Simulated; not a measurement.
# Polymorphs and borrowed structures of Rb3NbO4

Rb3NbO4 was placed in 6 structures, borrowed from other compounds or built from prototypes, and relaxed with PBEsol and then r2SCAN+rVV10 in a plane-wave code, symmetry kept. Energies are static, from a final single point; gaps are the least over its mesh and special points. Simulated, non-magnetic, generated structures, which need not be known phases.

```csv
start,ends in,volume (Å³/atom),"energy, r2SCAN+rVV10 (meV/atom)","gap, r2SCAN+rVV10 (eV)",shaken (PBEsol)
Na3PSe4 type (No. 217),I-43m,20.88,0,4.94,falls 52 meV
Li3VS4 type (No. 215),P-43m,43.20,103,3.74,returns (8 atoms)
Mg3ZnO4 type (No. 166),R-3m,18.11,997,metal,undecided on its mesh
Mg3NiO4 type (No. 221),Pm-3m,16.63,1673,metal,falls 1623 meV
Al3GaN4 type (No. 6),Pm,23.89,399,0.03,falls 396 meV
Ca3CdO4 type (No. 123),P4/mmm,17.68,639,metal,falls 376 meV
```
Energies count from the lowest cell; the last column tells what a randomly displaced small cell does when relaxed without symmetry, which tests only the distortions that fit it.

Of the symmetric cells the lowest is the one started from Na3PSe4 type (No. 217), which ends in I-43m (No. 217), 103 meV an atom below the next (Li3VS4 type (No. 215)). With PBEsol alone and the shaken cells counted, the lowest of the cells computed is the shaken one from Al3GaN4 type (No. 6) (Cm), about 52 meV an atom below the lowest symmetric cell, that from Na3PSe4 type (No. 217). Other structures, not tried here, could lie lower.

The cells shaken are PBEsol's, whose volumes can differ from those tabled by ten per cent. The falls are PBEsol's, in meV an atom on the shaken cell's own mesh; a cell that falls isn't a minimum, and its place in the table may change once it distorts.

The cells in order of energy (the first three):
- Na3PSe4 type (No. 217): I-43m, 20.88 Å³ an atom. Around Rb lie 4 O at 2.84 Å; around Nb lie 4 O at 1.86 Å; around O lie 1 Nb at 1.86 Å and 3 Rb at 2.84 Å.
- Li3VS4 type (No. 215): P-43m, 43.20 Å³ an atom. Rb has 4 O at 2.87 Å; Nb has 4 O at 1.85 Å; O has 1 Nb at 1.85 Å and 3 Rb at 2.87 Å.
- Al3GaN4 type (No. 6): Pm, 23.89 Å³ an atom. Around Rb lie 3 O at 2.49–2.87 Å; around Rb lie 4 O at 2.45–3.03 Å; around Rb lie 4 O at 2.56–3.01 Å; around Nb lie 4 O at 1.77–2.00 Å; around O lie 1 Nb at 1.77 Å and 3 Rb at 2.80–2.88 Å; around O lie 4 Rb at 2.45–2.56 Å; around O lie 2 Nb at 2.00 Å and 1 Rb at 3.03 Å; around O lie 1 Nb at 1.77 Å and 3 Rb at 2.87–3.01 Å.

The lowest symmetric cell:
```yaml
crystal:
  lattice:
    - [-3.46929, 3.46929, 3.46929]
    - [3.46929, -3.46929, 3.46929]
    - [3.46929, 3.46929, -3.46929]
  atoms:
    - { symbol: Rb, position: [0.00000, 0.50000, 0.50000] }
    - { symbol: Rb, position: [0.50000, 0.00000, 0.50000] }
    - { symbol: Rb, position: [0.50000, 0.50000, 0.00000] }
    - { symbol: Nb, position: [0.00000, 0.00000, 0.00000] }
    - { symbol: O, position: [0.30934, 0.00000, 0.00000] }
    - { symbol: O, position: [0.00000, 0.30934, 0.00000] }
    - { symbol: O, position: [0.00000, 0.00000, 0.30934] }
    - { symbol: O, position: [0.69066, 0.69066, 0.69066] }
```

Spin-orbit coupling is left out.

For some runs the program warns that the potential is rough where the density is thin, which bears on the empty states there.

Wall time of the runs with 8 atoms in the input: r2SCAN+rVV10 single point (6 runs), 8.5 to 48 s each; r2SCAN+rVV10 relaxation (6 runs), 21 s to 3.2 min each; PBEsol relaxation (12 runs), 12 s to 5.4 min each. They ran on 4 threads of Arm Neoverse V1 or Arm Neoverse V2. Launch command: `dft run input.yaml --threads 4 --pin off --max-ram 4608MiB --backend cpu --events-out ev --progress --plain --runs-dir out`. The times give a sense of scale, and aren't a controlled comparison. The hosts were shared, and the program was a development build.
